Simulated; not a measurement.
# An O vacancy next to H started in the widest void in monoclinic HfO2, 96 atoms, charge +1

Level of theory: DFT, PBEsol, PAW, plane waves.

Command:

```sh
dft run in.yaml --threads 8 --pin off --max-ram 118750MiB --runs-dir r --events-out ev --progress --plain --backend cuda --devices 0,
```

The input less its lattice and atoms:

```yaml
crystal:
  symmetry: { detect: false }
kpoints:
  mp_grid: { grid: [1, 1, 1], shift: [0.25, 0.25, 0.25] }
hamiltonian:
  xc: pbesol
total_charge: 1
scf:
  occupations: { method: fermi_dirac, width: 0.01 }
relax:
  f_tol: 0.03
  max_steps: 80
  escape_saddle: false
  adjacent_minimum: "off"
output:
  forces: true
  eigenvalues: true
  populations: true
  charged_corrections: { epsilon: 18 }
```

Start:

```
Hf O H
1.0
    10.19203    0.00000   -0.02812
     0.00000   10.35305    0.00000
    -1.73065    0.00000   10.39827
Hf O H
32 63 1
Direct
  0.13939 0.01991 0.10433
  0.14075 0.02335 0.60381
  0.14034 0.52354 0.10540
  0.13998 0.52195 0.60336
  0.63905 0.02145 0.10527
  0.64200 0.02250 0.60566
  0.64052 0.52783 0.10511
  0.63940 0.52291 0.60228
  0.36183 0.27327 0.14666
  0.36392 0.26906 0.64732
  0.36319 0.76979 0.14956
  0.35941 0.76924 0.64708
  0.86362 0.27071 0.14464
  0.86131 0.26979 0.64388
  0.86030 0.77341 0.14208
  0.86473 0.77200 0.64835
  0.36440 0.47832 0.39509
  0.36128 0.47754 0.90100
  0.35820 0.97843 0.39569
  0.36327 0.97766 0.89516
  0.85998 0.48037 0.39450
  0.85969 0.48068 0.89579
  0.85946 0.97793 0.39619
  0.86033 0.97882 0.89776
  0.13695 0.23020 0.35569
  0.13749 0.23173 0.85397
  0.13580 0.73218 0.35036
  0.13682 0.73097 0.85205
  0.64052 0.22849 0.35703
  0.63769 0.22843 0.85042
  0.64336 0.73103 0.35660
  0.63926 0.73273 0.85631
  0.03728 0.16547 0.16847
  0.03573 0.16719 0.67099
  0.03763 0.66836 0.17285
  0.03334 0.66865 0.66926
  0.53187 0.16816 0.16980
  0.53602 0.17101 0.67123
  0.53569 0.66858 0.17102
  0.53283 0.66959 0.66818
  0.46570 0.41748 0.07953
  0.46718 0.91638 0.07966
  0.46695 0.91970 0.58167
  0.96641 0.41760 0.07955
  0.96178 0.41819 0.57927
  0.96347 0.91718 0.08146
  0.96435 0.91831 0.58243
  0.46715 0.32974 0.33033
  0.46431 0.32819 0.83068
  0.46405 0.82976 0.33011
  0.45902 0.83304 0.82786
  0.96438 0.33305 0.32672
  0.96718 0.32845 0.82953
  0.96244 0.83017 0.32723
  0.96149 0.82875 0.82611
  0.03509 0.08253 0.41873
  0.03715 0.08253 0.91947
  0.03582 0.57797 0.42130
  0.03775 0.58310 0.91903
  0.53890 0.08627 0.41746
  0.53294 0.08402 0.92010
  0.53428 0.58254 0.41873
  0.53754 0.57979 0.91876
  0.22461 0.37840 0.23978
  0.22373 0.37941 0.73952
  0.22158 0.87939 0.23729
  0.22108 0.87513 0.73947
  0.72054 0.37916 0.23807
  0.72131 0.37976 0.74033
  0.72501 0.88158 0.24024
  0.72529 0.87868 0.74255
  0.27742 0.12590 0.00641
  0.27651 0.12863 0.50824
  0.27515 0.62838 0.01054
  0.27818 0.63065 0.50790
  0.77461 0.12994 0.00877
  0.77294 0.12892 0.50800
  0.77745 0.62868 0.00769
  0.77623 0.63160 0.50936
  0.27712 0.11826 0.25835
  0.27929 0.12125 0.76323
  0.27468 0.62115 0.25844
  0.27839 0.62262 0.75851
  0.77773 0.11907 0.26338
  0.77687 0.12478 0.76201
  0.77559 0.61881 0.26078
  0.77523 0.62340 0.75909
  0.22541 0.37197 0.49123
  0.22576 0.37372 0.98940
  0.22634 0.86785 0.49179
  0.22265 0.87424 0.99004
  0.72324 0.36675 0.49219
  0.72588 0.36910 0.98702
  0.72382 0.87246 0.49037
  0.72596 0.87008 0.99134
  0.42392 0.47913 0.61287
```

Steps:

| step | energy less the first (eV) | largest force component (eV/Å) |
| --- | --- | --- |
| start | 0.000 | 1.836 |
| 1 | -1.659 | 0.948 |
| 2 | -2.027 | 0.573 |
| 3 | -2.227 | 0.297 |
| 4 | -2.314 | 0.130 |
| 5 | -2.328 | 0.165 |
| 6 | -2.331 | 0.021 |

End:

```xyz
96
Lattice="10.1920 0.0000 -0.0281 0.0000 10.3531 0.0000 -1.7307 0.0000 10.3983" Properties=species:S:1:pos:R:3 pbc="T T T"
Hf    1.2252    0.2243    1.0794
Hf    0.3514    0.2185    6.2705
Hf    1.2184    5.4075    1.0723
Hf    0.3589    5.4161    6.2915
Hf    6.3267    0.2378    1.0643
Hf    5.4571    0.2292    6.2569
Hf    6.3242    5.4004    1.0716
Hf    5.5394    5.4455    6.2748
Hf    3.4227    2.8109    1.5140
Hf    2.5148    2.7543    6.7382
Hf    3.4314    7.9976    1.5051
Hf    2.5614    7.9904    6.7139
Hf    8.5272    2.8114    1.4940
Hf    7.6615    2.8128    6.6898
Hf    8.5195    7.9947    1.4954
Hf    7.6676    8.0174    6.7012
Hf    2.9788    4.9976    4.0657
Hf    2.1251    4.9738    9.3147
Hf    2.9970   10.1271    4.1081
Hf    2.1351   10.1375    9.3124
Hf    8.1060    4.9499    4.0857
Hf    7.2243    4.9665    9.2993
Hf    8.0831   10.1410    4.0848
Hf    7.2161   10.1432    9.2962
Hf    0.8075    2.3641    3.6783
Hf   -0.0893    2.3809    8.8894
Hf    0.7857    7.5543    3.6788
Hf   -0.0723    7.5581    8.8848
Hf    5.8859    2.3733    3.6700
Hf    5.0315    2.3919    8.8534
Hf    5.8867    7.5463    3.6677
Hf    5.0225    7.5476    8.8734
O     0.0723    1.7547    1.7807
O    -0.7951    1.7540    6.9747
O     0.0616    6.9317    1.7743
O    -0.7973    6.9380    6.9701
O     5.1500    1.7496    1.7736
O     4.3011    1.8092    6.9073
O     5.1407    6.8983    1.7918
O     4.2605    6.8451    6.9836
O     4.6010    4.3148    0.8036
O     4.6045    9.5082    0.8013
O     3.7317    9.5075    6.0187
O     9.6829    4.3417    0.7989
O     8.8310    4.3355    5.9973
O     9.6807    9.5208    0.8037
O     8.8171    9.5284    5.9949
O     4.1507    3.4497    3.4546
O     3.3342    3.5202    8.5223
O     4.1579    8.6031    3.4160
O     3.3058    8.6259    8.6023
O     9.2773    3.4391    3.4052
O     8.3747    3.4343    8.6015
O     9.2485    8.6086    3.4060
O     8.3921    8.6271    8.5983
O    -0.3669    0.8454    4.3646
O    -1.2400    0.8517    9.5745
O    -0.3476    6.0083    4.3743
O    -1.2365    6.0288    9.5684
O     4.7296    0.8358    4.3522
O     3.8472    0.8896    9.5506
O     4.7120    6.0092    4.4198
O     3.8444    6.0525    9.5917
O     1.8567    3.9370    2.4933
O     0.9869    3.9351    7.6944
O     1.8625    9.1024    2.4905
O     0.9995    9.1214    7.6939
O     6.9663    3.9225    2.4809
O     6.0852    3.9506    7.6618
O     6.9446    9.1039    2.4785
O     6.0848    9.1094    7.6742
O     2.7939    1.3470    0.0944
O     1.9229    1.3202    5.2961
O     2.7912    6.5242    0.1011
O     1.9518    6.4972    5.3050
O     7.8901    1.3476    0.0798
O     7.0268    1.3478    5.2779
O     7.8887    6.5201    0.0845
O     7.0338    6.5244    5.2920
O     2.3663    1.2550    2.7013
O     1.5147    1.2833    7.8870
O     2.3613    6.4344    2.6926
O     1.4923    6.4430    7.9036
O     7.4584    1.2586    2.6788
O     6.5762    1.2678    7.8782
O     7.4564    6.4311    2.6927
O     6.6051    6.4503    7.8798
O     1.5507    3.8412    5.1310
O     0.5608    3.8496   10.2919
O     1.4268    9.0062    5.0967
O     0.5648    9.0290   10.2905
O     6.5170    3.8583    5.0821
O     5.6546    3.8480   10.2701
O     6.5200    9.0244    5.0788
O     5.6510    9.0271   10.2763
H     3.7834    4.3355    5.9748
```

The calculation finished and met its thresholds.

Time: 16 s of wall time on one NVIDIA GB300 with 8 processor threads, on a host shared with other runs; peak host memory 2.2 GiB.

Q: How much energy did the relaxation gain, and which atom moved most?

A: 2.33 eV in 6 steps, from a start with small random displacements (neighbours that lie too close to an added atom are first pushed off); atom 96 (H) moved 0.90 Å, the median atom 0.04 Å (drift of the whole cell removed).

The one k point has no symmetry partners, which can distort the end along one axis.
